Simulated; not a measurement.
# Hydrogen-ended nanocrystal of C, C87H76

PAW, plane waves. PBEsol relaxation at the Γ point alone; single points on the relaxed atoms at the Γ point alone. No spin–orbit coupling unless named.

Relaxed cell: a = 20.800 Å, b = 20.800 Å, c = 20.800 Å, α = 90.00°, β = 90.00°, γ = 90.00°.

Mean bond lengths: C–C 1.540 Å; C–H 1.104 Å.

Problem. What gap lies between the top filled and the lowest empty level in the single points?

Solution. HSE06 4.77 eV (3 min on NVIDIA GB300).
